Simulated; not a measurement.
Method: DFT PBE, scalar-relativistic, plane waves, PAW. All cells share a 420 eV cutoff and Γ-centred k meshes spaced at most about 0.3 Å⁻¹ (about 0.25 or finer for metals, 2π included). No spin polarisation.

These are static total energies at zero pressure.

Task: Which of these relaxed structures of Be3N is the lowest in energy?
A. Space group P6_3/mmc (No. 194), hexagonal, a = 3.923 Å, c = 5.226 Å. Around Be on a site of symmetry -6m2 lie 3 N at 2.27 Å and 8 Be at 2.49–2.61 Å; Be on a site of symmetry 3m has 1 N at 1.57 Å, 1 Be at 2.08 Å, 3 Be at 2.33 Å, 3 N at 2.49 Å and 3 Be at 2.49 Å; N has 2 Be at 1.57 Å and 3 Be at 2.27 Å.
B. Space group Cm (No. 8), monoclinic, a = 9.567 Å, b = 2.885 Å, c = 5.013 Å, β = 100.1°. Around Be on its first site lies 1 N at 1.64 Å; around Be on its second site lies 1 N at 1.63 Å; around Be on its third site lies 1 N at 1.62 Å; around N on its first site lie 5 Be at 1.64–1.67 Å; 4 more sites not described.

Result: B. The other, A, lies 0.99 eV/atom higher. Counting Be atoms around N (those within 1.25 times the shortest such distance or 1.15 times the sum of covalent radii): B has N 5; A has N 2. Both come from invented guesses.

Cells relaxed within their symmetry can be saddle points. Some types were kept out of the candidates beforehand, so the set may lack a known form.
